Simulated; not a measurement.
A relaxation computed with an electronic-structure code, from input to last step.

```yaml
crystal:
  lattice:
    - [3.2608680799, 1.8826630636, 5.4876621656]
    - [-3.2608680799, 1.8826630636, 5.4876621656]
    - [0.0, -3.7653261274, 5.4876621656]
  atoms:
    - { symbol: Zn, position: [0.5, 0.5, 0.5] }
    - { symbol: Zn, position: [0.0, 0.0, 0.0] }
    - { symbol: Se, position: [0.1775, 0.3225, 0.75] }
    - { symbol: Se, position: [0.75, 0.1775, 0.3225] }
    - { symbol: Se, position: [0.3225, 0.75, 0.1775] }
    - { symbol: Se, position: [0.8225, 0.6775, 0.25] }
    - { symbol: Se, position: [0.25, 0.8225, 0.6775] }
    - { symbol: Se, position: [0.6775, 0.25, 0.8225] }
basis:
  ecutwfc: 420
kpoints:
  mp_grid: { grid: [3, 3, 3] }
hamiltonian:
  xc: pbe
scf:
  occupations: { method: gaussian, width: 0.1 }
  lower_state_search: "off"
output:
  forces: true
  stress: true
  eigenvalues: true
relax:
  adjacent_minimum: "off"
  f_tol: 0.04
  max_steps: 70
  cell: { stress_tol: 0.4 }
```

```bash
dft run input.yaml --threads 1 --pin off --max-ram 2560MiB --backend cpu --events-out ev --progress --plain --runs-dir out
```

All numbers below come from DFT PBE, scalar-relativistic, plane waves, PAW.

Of 12 frames 10 are shown, positions in Å and forces in eV/Å; the SCF threshold varies from step to step. Steps run on the plane waves of an earlier cell, with a Pulay correction in the pressure. The basis is chosen afresh for the last frame, the zero of the energies, and at times for earlier ones too; energy and pressure step there, also at an unchanged geometry. The mark taken_back stands on steps that the optimiser undid.

```xyz
8
Lattice="3.2609 1.8827 5.4877 -3.2609 1.8827 5.4877 0.0000 -3.7653 5.4877" Properties=species:S:1:pos:R:3:forces:R:3 pbc="T T T" step=1 free_energy_over_end_meV_per_atom=473.99 pressure_GPa=7.29
Zn    0.0000    0.0000    8.2315    0.0000    0.0000    0.0000
Zn    0.0000    0.0000    0.0000    0.0000    0.0000    0.0000
Se   -0.4728   -1.8827    6.8596   -0.4161    0.0000    0.0000
Se    1.8668    0.5319    6.8596    0.2081   -0.3604    0.0000
Se   -1.3940    1.3508    6.8596    0.2081    0.3604    0.0000
Se    0.4728    1.8827    9.6034    0.4161    0.0000    0.0000
Se   -1.8668   -0.5319    9.6034   -0.2081    0.3604    0.0000
Se    1.3940   -1.3508    9.6034   -0.2081   -0.3604    0.0000
8
Lattice="3.3634 1.9419 5.6716 -3.3634 1.9419 5.6716 0.0000 -3.8838 5.6716" Properties=species:S:1:pos:R:3:forces:R:3 pbc="T T T" step=2 free_energy_over_end_meV_per_atom=403.82 pressure_GPa=1.21
Zn    0.0000    0.0000    8.5074    0.0000    0.0000    0.0000
Zn    0.0000    0.0000    0.0000    0.0000    0.0000    0.0000
Se   -0.5308   -1.9419    7.0895   -0.1200    0.0000    0.0000
Se    1.9471    0.5113    7.0895    0.0600   -0.1040    0.0000
Se   -1.4163    1.4306    7.0895    0.0600    0.1040    0.0000
Se    0.5308    1.9419    9.9253    0.1200    0.0000    0.0000
Se   -1.9471   -0.5113    9.9253   -0.0600    0.1040    0.0000
Se    1.4163   -1.4306    9.9253   -0.0600   -0.1040    0.0000
8
Lattice="3.3797 1.9512 5.6764 -3.3797 1.9512 5.6764 0.0000 -3.9025 5.6764" Properties=species:S:1:pos:R:3:forces:R:3 pbc="T T T" step=3 free_energy_over_end_meV_per_atom=397.17 pressure_GPa=0.02
Zn    0.0000    0.0000    8.5146    0.0000    0.0000    0.0000
Zn    0.0000    0.0000    0.0000    0.0000    0.0000    0.0000
Se   -0.5961   -1.9512    7.0955   -0.1093    0.0000    0.0000
Se    1.9879    0.4593    7.0955    0.0546   -0.0947    0.0000
Se   -1.3918    1.4919    7.0955    0.0546    0.0947    0.0000
Se    0.5961    1.9512    9.9337    0.1093    0.0000    0.0000
Se   -1.9879   -0.4593    9.9337   -0.0546    0.0947    0.0000
Se    1.3918   -1.4919    9.9337   -0.0546   -0.0947    0.0000
8
Lattice="3.4003 1.9631 5.3606 -3.4003 1.9631 5.3606 0.0000 -3.9263 5.3606" Properties=species:S:1:pos:R:3:forces:R:3 pbc="T T T" step=5 free_energy_over_end_meV_per_atom=269.99 pressure_GPa=-4.06
Zn    0.0000    0.0000    8.0409    0.0000    0.0000    0.0000
Zn    0.0000    0.0000    0.0000    0.0000    0.0000    0.0000
Se   -1.0088   -1.9631    6.7007   -0.4093    0.0000    0.0000
Se    2.2045    0.1080    6.7007    0.2046   -0.3544    0.0000
Se   -1.1957    1.8552    6.7007    0.2046    0.3544    0.0000
Se    1.0088    1.9631    9.3810    0.4093    0.0000    0.0000
Se   -2.2045   -0.1080    9.3810   -0.2046    0.3544    0.0000
Se    1.1957   -1.8552    9.3810   -0.2046   -0.3544    0.0000
8
Lattice="3.3949 1.9600 5.0964 -3.3949 1.9600 5.0964 0.0000 -3.9200 5.0964" Properties=species:S:1:pos:R:3:forces:R:3 pbc="T T T" step=6 free_energy_over_end_meV_per_atom=138.88 pressure_GPa=-5.43
Zn    0.0000    0.0000    7.6446    0.0000    0.0000    0.0000
Zn    0.0000    0.0000    0.0000    0.0000    0.0000    0.0000
Se   -1.1977   -1.9600    6.3705   -0.2466    0.0000    0.0000
Se    2.2963   -0.0573    6.3705    0.1233   -0.2136    0.0000
Se   -1.0986    2.0173    6.3705    0.1233    0.2136    0.0000
Se    1.1977    1.9600    8.9186    0.2466    0.0000    0.0000
Se   -2.2963    0.0573    8.9186   -0.1233    0.2136    0.0000
Se    1.0986   -2.0173    8.9186   -0.1233   -0.2136    0.0000
8
Lattice="3.3530 1.9358 4.8294 -3.3530 1.9358 4.8294 0.0000 -3.8717 4.8294" Properties=species:S:1:pos:R:3:forces:R:3 pbc="T T T" step=7 free_energy_over_end_meV_per_atom=48.59 pressure_GPa=-3.85
Zn    0.0000    0.0000    7.2441    0.0000    0.0000    0.0000
Zn    0.0000    0.0000    0.0000    0.0000    0.0000    0.0000
Se   -1.2621   -1.9358    6.0368   -0.1380    0.0000    0.0000
Se    2.3075   -0.1251    6.0368    0.0690   -0.1195    0.0000
Se   -1.0454    2.0609    6.0368    0.0690    0.1195    0.0000
Se    1.2621    1.9358    8.4515    0.1380    0.0000    0.0000
Se   -2.3075    0.1251    8.4515   -0.0690    0.1195    0.0000
Se    1.0454   -2.0609    8.4515   -0.0690   -0.1195    0.0000
8
Lattice="3.3182 1.9157 4.5600 -3.3182 1.9157 4.5600 0.0000 -3.8315 4.5600" Properties=species:S:1:pos:R:3:forces:R:3 pbc="T T T" step=8 free_energy_over_end_meV_per_atom=4.07 pressure_GPa=-0.69
Zn    0.0000    0.0000    6.8400    0.0000    0.0000    0.0000
Zn    0.0000    0.0000    0.0000    0.0000    0.0000    0.0000
Se   -1.2927   -1.9157    5.7000   -0.0773    0.0000    0.0000
Se    2.3055   -0.1617    5.7000    0.0386   -0.0669    0.0000
Se   -1.0127    2.0774    5.7000    0.0386    0.0669    0.0000
Se    1.2927    1.9157    7.9800    0.0773    0.0000    0.0000
Se   -2.3055    0.1617    7.9800   -0.0386    0.0669    0.0000
Se    1.0127   -2.0774    7.9800   -0.0386   -0.0669    0.0000
8
Lattice="3.3415 1.9292 4.4271 -3.3415 1.9292 4.4271 0.0000 -3.8584 4.4271" Properties=species:S:1:pos:R:3:forces:R:3 pbc="T T T" step=10 free_energy_over_end_meV_per_atom=2.17 pressure_GPa=-0.55 taken_back
Zn    0.0000    0.0000    6.6407    0.0000    0.0000    0.0000
Zn    0.0000    0.0000    0.0000    0.0000    0.0000    0.0000
Se   -1.3528   -1.9292    5.5339    0.1758    0.0000    0.0000
Se    2.3472   -0.2070    5.5339   -0.0879    0.1523    0.0000
Se   -0.9943    2.1362    5.5339   -0.0879   -0.1523    0.0000
Se    1.3528    1.9292    7.7474   -0.1758    0.0000    0.0000
Se   -2.3472    0.2070    7.7474    0.0879   -0.1523    0.0000
Se    0.9943   -2.1362    7.7474    0.0879    0.1523    0.0000
8
Lattice="3.3427 1.9299 4.4235 -3.3427 1.9299 4.4235 0.0000 -3.8598 4.4235" Properties=species:S:1:pos:R:3:forces:R:3 pbc="T T T" step=11 free_energy_over_end_meV_per_atom=-0.39 pressure_GPa=0.00
Zn    0.0000    0.0000    6.6352    0.0000    0.0000    0.0000
Zn    0.0000    0.0000    0.0000    0.0000    0.0000    0.0000
Se   -1.3124   -1.9299    5.5294   -0.0068    0.0000    0.0000
Se    2.3275   -0.1716    5.5294    0.0034   -0.0059    0.0000
Se   -1.0151    2.1015    5.5294    0.0034    0.0059    0.0000
Se    1.3124    1.9299    7.7411    0.0068    0.0000    0.0000
Se   -2.3275    0.1716    7.7411   -0.0034    0.0059    0.0000
Se    1.0151   -2.1015    7.7411   -0.0034   -0.0059    0.0000
8
Lattice="3.3427 1.9299 4.4235 -3.3427 1.9299 4.4235 0.0000 -3.8598 4.4235" Properties=species:S:1:pos:R:3:forces:R:3 pbc="T T T" step=12 free_energy_over_end_meV_per_atom=0.00 pressure_GPa=-0.02
Zn    0.0000    0.0000    6.6352    0.0000    0.0000    0.0000
Zn    0.0000    0.0000    0.0000    0.0000    0.0000    0.0000
Se   -1.3124   -1.9299    5.5294   -0.0069    0.0000    0.0000
Se    2.3275   -0.1716    5.5294    0.0035   -0.0060    0.0000
Se   -1.0151    2.1015    5.5294    0.0035    0.0060    0.0000
Se    1.3124    1.9299    7.7411    0.0069    0.0000    0.0000
Se   -2.3275    0.1716    7.7411   -0.0035    0.0060    0.0000
Se    1.0151   -2.1015    7.7411   -0.0035   -0.0060    0.0000
```

The start puts this composition into another compound's structure type, which needn't suit it. At the end the space group is R-3c (tolerance 0.05 Å).

The run took 71 s on 1 thread of Arm Neoverse V2 (shared host), peak memory 0.49 GiB.

The k mesh is coarse.